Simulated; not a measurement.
A crystal relaxed with r2SCAN in a PAW code has space group F-43m (No. 216) and a = 6.633 Å.

```
atom  site       x       y       z
  La    4a  0.0000  0.0000  0.0000
  Xx    4d  0.2500  0.2500  0.7500
```

With r2SCAN the gap is 1.74 eV and direct, at W. The HSE06 gap is direct at W: 2.11 eV. The PBE0 gap is direct at W: 2.77 eV. Meshes: r2SCAN 6×6×6, HSE06 4×4×4, PBE0 4×4×4. r2SCAN's ε∞ is 7.3 in all directions.

Task: Which element is Xx?
A. P
B. N
C. Sb
D. Bi

Result: A. Xx is P: LaP in the zincblende structure. La is surrounded by 4 P at 2.87 Å; P is surrounded by 4 La at 2.87 Å.

Simulation only: spin-unpolarised, and no claim that this is the phase found in nature.

Spin-orbit coupling is left out.

The meshes of the hybrids are coarse, so their gaps aren't converged to the digits shown.

Time and hardware: 8 timed runs behind this (inputs of 2 atoms) needed 1.7 to 44 s of wall time each (median 6.7 s), on 2 threads of Arm Neoverse V2. The hosts were shared, so the times are rough. The program was a development build.
